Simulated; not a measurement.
All numbers below come from DFT PBE, scalar-relativistic, plane waves, PAW. All cells share a 420 eV cutoff and Γ-centred k meshes spaced about 0.3 Å⁻¹ or finer (0.25 for metals, 2π included). These runs have no spin polarisation.

All energies are static (0 K, no zero-point motion).

Two relaxed structures of Ti2As2S:

A.

```xyz
10
Lattice="3.4966 0.0000 0.0000 -1.7483 3.0282 0.0000 0.0000 0.0000 18.3187" Properties=species:S:1:pos:R:3 pbc="T T T"
Ti    0.0000    2.0188   12.1573
Ti    1.7483    1.0094    6.1614
Ti    1.7483    1.0094    2.9979
Ti    0.0000    2.0188   15.3208
As    1.7483    1.0094   10.6556
As    0.0000    2.0188    7.6631
As    0.0000    2.0188    1.4962
As    1.7483    1.0094   16.8225
S     0.0000    0.0000    4.5797
S     0.0000    0.0000   13.7390
```

B.

```xyz
5
Lattice="1.7189 0.9924 8.4042 -1.7189 0.9924 8.4042 0.0000 -1.9848 8.4042" Properties=species:S:1:pos:R:3 pbc="T T T"
Ti    0.0000    0.0000    9.8022
Ti    0.0000    0.0000   15.4105
As    0.0000    0.0000    5.2964
As    0.0000    0.0000   19.9164
S     0.0000    0.0000    0.0000
```

Task: Which is lower in energy, and by how much?

Result: B is lower, by 50 meV/atom. A has space group P6_3/mmc (No. 194), 19.4 Å³/atom and no gap on its mesh; B has space group R-3m (No. 166), 17.2 Å³/atom and no gap. Counting As or S atoms around Ti (for each partner element, those within 1.25 times its shortest distance or 1.15 times the sum of covalent radii, where it is the nearest in units of that sum or under 1.3), A and B both have Ti 6. Both come from trial cells of a structure search.

No dispersion correction is applied, so the spacing and binding between layers, chains or molecules are poorly described (P6_3/mmc), and this can change margins and order among such cells. Trial moments fell under 0.15 μB along the way in R-3m; another start might hold them. Cells relaxed within their symmetry can be saddle points.

Time and hardware: 3 of the runs behind this (PBE cell relaxation; inputs of 5 to 10 atoms) needed 2.3 to 8.7 min of wall time each, on one thread of Intel Xeon at 2.5 GHz (Skylake/Cascade Lake). Launch command: `dft run input.yaml --threads 1 --pin off --max-ram 2560MiB --backend cpu --events-out ev --progress --plain --runs-dir out`. The hosts were shared, so the times are rough. The program was a development build.
